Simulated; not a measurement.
Theory: DFT PBE, scalar-relativistic, plane waves, PAW. All cells share a 420 eV cutoff and Γ-centred k meshes spaced at most about 0.3 Å⁻¹ (about 0.25 or finer for metals, 2π included). Spin is collinear in cells that carry moments; the others ran without spin or lost their moments.

Each guess is relaxed in cell and atoms at zero pressure, on a coarse mesh first where it starts far from rest and then on a converged one. The steps can't lower the symmetry of the start, but it can rise. Energies are static (0 K, no zero-point motion).

Two unrelaxed guesses for Ca3SiN:

A.

```
CELL_PARAMETERS angstrom
4.92538 0.00000 0.00000
-2.46269 4.26550 0.00000
0.00000 0.00000 4.47889
ATOMIC_POSITIONS crystal
Ca 0.40342 0.00000 0.00000
Ca 0.00000 0.40342 0.00000
Ca 0.59658 0.59658 0.00000
Si 0.00000 0.00000 0.50000
N 0.00000 0.00000 0.00000
```

B.

```
CELL_PARAMETERS angstrom
4.29295 0.00000 0.00000
0.00000 4.29295 0.00000
0.00000 0.00000 4.29295
ATOMIC_POSITIONS crystal
Ca 0.50000 0.00000 0.00000
Ca 0.00000 0.50000 0.00000
Ca 0.00000 0.00000 0.50000
Si 0.00000 0.00000 0.00000
N 0.50000 0.50000 0.50000
```

Task: Which guess leads to the lower structure, and by how much?

Result: A ends lower, by 0.76 eV/atom. A: P-62m at 18.8 Å³/atom → P-62m at 31.6 Å³/atom; B: Pm-3m at 15.8 Å³/atom → Pm-3m (antiperovskite type) at 33.9 Å³/atom. Counting Ca or Si atoms around N (for each partner element, those within 1.25 times its shortest distance or 1.15 times the sum of covalent radii, where it is the nearest in units of that sum or under 1.3; the shortest distance is added where it is long for a bond), the end of A has N 5 and the end of B has N 12 from 3.9 Å. End of A. Conventional cell: a = 6.936 Å, c = 3.789 Å. Ca has 1 N at 2.29 Å and 2 Si at 2.97 Å; around Si lie 2 N at 1.89 Å and 6 Ca at 2.97 Å; around N lie 2 Si at 1.89 Å and 3 Ca at 2.29 Å. End of B. Conventional cell: a = 5.534 Å. Ca is surrounded by 2 Si at 2.77 Å, 4 N at 3.91 Å and 8 Ca at 3.91 Å; Si is surrounded by 6 Ca at 2.77 Å; around N lie 12 Ca at 3.91 Å (long contacts).

Ends held by symmetry can be saddle points. Neither end is the lowest form computed: that has the antiperovskite type, space group Pm-3m (No. 221) and lies 0.53 eV/atom below the better end. A magnetic state wasn't ruled out in cells without spin, among them P-62m. Another magnetic order may lie lower. Some candidate types were left out of the draw beforehand, so a known form may be missing.
